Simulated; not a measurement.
The system is TiTe.

```
Ti Te
1.0
     0.00000    3.05007    3.05007
     3.05007    0.00000    3.05007
     3.05007    3.05007    0.00000
Ti Te
1 1
Direct
  0.50000 0.50000 0.50000
  0.00000 0.00000 0.00000
```

The cell comes from a database or a generator and needn't be the stable form of this composition.

- Program: an electronic-structure code
- Task: relaxation of cell and atoms
- Functional: BLYP
- Dispersion: D3(BJ)
- Potentials or basis: built-in PAW
- Cutoff: 420 eV (not typed: the program's choice for these potentials)
- k mesh: 8 × 8 × 8
- Occupations: fermi-dirac, width 0.05 eV
- Spin: no spin polarisation

At the start: volume 28.37 Å³/atom.

Where does the relaxation end?

It ends after 6 steps and the volume is 21.40 Å³/atom (-24.6 %); space group Fm-3m (No. 225, to 0.05 Å).

Step by step:
```csv
step,energy change (eV),largest force (eV/Å),volume (Å³)
1,0.0000,0.0000,56.75
2,-0.5653,0.0000,48.85
3,-0.7450,0.0000,41.72
4,-0.7520,0.0000,43.06
5,-0.7525,0.0000,42.80
6,-0.7508,0.0000,42.80
```

Final structure:
```
CELL_PARAMETERS angstrom
0.00000 2.77633 2.77633
2.77633 0.00000 2.77633
2.77633 2.77633 0.00000
ATOMIC_POSITIONS crystal
Ti 0.50000 0.50000 0.50000
Te 0.00000 0.00000 0.00000
```

Caveat: the volume moved by over 15 %; the plane-wave basis is chosen anew once the cell has moved, so the energies of steps on either side of that aren't comparable; pairwise dispersion overbinds metals, which lowers pressure and volume; the PAW data sets come from PBE, with cores solved anew for the run's functional, which leaves a small shift of forces and pressure.

Run time: the BLYP+D3(BJ) cell relaxation behind this (2 atoms in its input) needed 8.9 s (wall time) on 2 threads of Arm Neoverse V1, with a peak memory of 0.36 GiB. Command: `dft run input.yaml --threads 2 --pin off --max-ram 5632MiB --backend cpu --events-out ev --progress --plain --runs-dir out`. The host was shared with other jobs. The program was a development build.
